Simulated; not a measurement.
What a trial cell of CaSb2 relaxes into

Computed with DFT PBE, scalar-relativistic, plane waves, PAW. Cutoff 420 eV, Γ-centred k mesh, Gaussian smearing, no spin polarisation in the final step.

CaSb2 was placed on the tetragonal zirconia structure type (P4_2/nmc, No. 137), with Ca in place of Zr, Sb in place of O, at a guessed volume.

```yaml
crystal:
  lattice:
    - [5.01873, 0.00000, 0.00000]
    - [0.00000, 5.01873, 0.00000]
    - [0.00000, 0.00000, 7.22503]
  atoms:
    - { symbol: Ca, position: [0.00000, 0.00000, 0.00000] }
    - { symbol: Ca, position: [0.50000, 0.50000, 0.50000] }
    - { symbol: Sb, position: [0.00000, 0.50000, 0.20300] }
    - { symbol: Sb, position: [0.00000, 0.50000, 0.70300] }
    - { symbol: Sb, position: [0.50000, 0.00000, 0.29700] }
    - { symbol: Sb, position: [0.50000, 0.00000, 0.79700] }
```

Cell and atoms relax at zero pressure; the relaxation can't lower the symmetry of the start. After a coarse first stage the cell is made exact in the group found at 0.06 Å.

The zero of energy is the elements' standard structures at the same level; no fitted shifts are applied.

Question: Which crystal results?

Answer: It ends in I4/mmm (No. 139). Conventional cell: a = 5.870 Å, c = 5.903 Å. Ca has 8 Sb at 3.29 Å; Sb is coordinated by 2 Sb at 2.95 Å and 4 Ca at 3.29 Å.

```xyz
3
Lattice="-2.9350 2.9350 2.9514 2.9350 -2.9350 2.9514 2.9350 2.9350 -2.9514" Properties=species:S:1:pos:R:3 pbc="T T T"
Ca    0.0000    0.0000    0.0000
Sb    0.0000    2.9350    1.4757
Sb    2.9350    0.0000    1.4757
```

Question: What are its volume, energy, density and gap?

Answer: The volume per atom is 33.90 Å³ and the density is 4.63 g/cm³. The energy over the elements is -0.38 eV/atom and the gap on the 12×12×12 mesh is 0 eV (a metal).

The final run used a 12×12×12 mesh on its 3-atom cell and 0.10 eV smearing. The k mesh leaves about 4 meV/atom of noise in metals. Spin–orbit coupling is left out. Symmetry constrained the relaxation, so the result can be a saddle point.

Cost: 3 runs of about 1.4 core-minutes in all, on AMD EPYC 9R45 (Zen 5) (shared hosts).